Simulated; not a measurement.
Level of theory: DFT PBE, scalar-relativistic, plane waves, PAW. All cells share a 420 eV cutoff and Γ-centred k meshes spaced at most about 0.3 Å⁻¹ (about 0.25 or finer for metals, 2π included). No spin polarisation.

These are static total energies at zero pressure.

Compare these two cells of Sn₄Ge₃, each relaxed at this level.

A.

```xyz
7
Lattice="4.2170 0.0000 0.0000 -2.1085 3.6520 0.0000 0.0000 0.0000 11.9811" Properties=species:S:1:pos:R:3 pbc="T T T"
Sn    0.0000    2.4347    4.3800
Sn    2.1085    1.2173    7.6012
Sn    2.1085    1.2173   10.9115
Sn    0.0000    2.4347    1.0697
Ge    0.0000    0.0000    2.5749
Ge    0.0000    0.0000    9.4062
Ge    0.0000    0.0000    5.9906
```

B.

```xyz
14
Lattice="-4.4118 4.4118 4.4118 4.4118 -4.4118 4.4118 4.4118 4.4118 -4.4118" Properties=species:S:1:pos:R:3 pbc="T T T"
Sn    1.5453    5.9571   -1.5453
Sn    0.6606    0.6606    0.6606
Sn   -0.6606    3.7512    0.6606
Sn    2.8665    2.8665    2.8665
Sn    3.7512    0.6606   -0.6606
Sn    5.9571   -1.5453    1.5453
Sn   -1.5453    1.5453    5.9571
Sn    0.6606   -0.6606    3.7512
Ge    6.6177    1.1030    0.0000
Ge    1.1030    0.0000    6.6177
Ge    3.3089    0.0000    2.2059
Ge    0.0000    2.2059    3.3089
Ge    2.2059    3.3089    0.0000
Ge    0.0000    6.6177    1.1030
```

Question: Which would you expect to be lower, and how large is the difference?

Answer: They are level within the accuracy (1 meV/atom apart, with A the lower in these runs). A has space group P-3m1 (No. 164), 26.4 Å³/atom and no gap on its mesh; B has space group I-43d (No. 220), 24.5 Å³/atom and no gap. Counting Ge atoms around Sn (those within 1.25 times the shortest such distance or 1.15 times the sum of covalent radii, 1.27 where that leaves under three; a slash parts the counts of unlike sites), A has Sn 3/6 and B has Sn 6. Even the lower one lies +0.17 eV/atom against the reference forms of the elements (uncorrected), so neither is stable at this level. In A, around Sn on its first site lie 6 Ge at 2.92–3.03 Å and 1 Sn at 3.31 Å; around Sn on its second site lie 3 Ge at 2.86 Å and 4 Sn at 3.24–3.31 Å; Ge on a site of symmetry 3m has 6 Sn at 2.86–3.03 Å and 1 Ge at 3.42 Å; 1 more site not described. In B, Sn has 6 Ge at 2.97–3.14 Å and 3 Sn at 3.36 Å; Ge has 8 Sn at 2.97–3.14 Å. Both come from invented guesses. The lowest form computed isn't among them: it has space group R-3m (No. 166), 25.2 Å³/atom and lies 29 meV/atom below the best shown.

For metals, differences of a few meV/atom aren't resolved. Cells relaxed within their symmetry can be saddle points. Some candidate types were left out of the draw beforehand, so a known form may be missing.
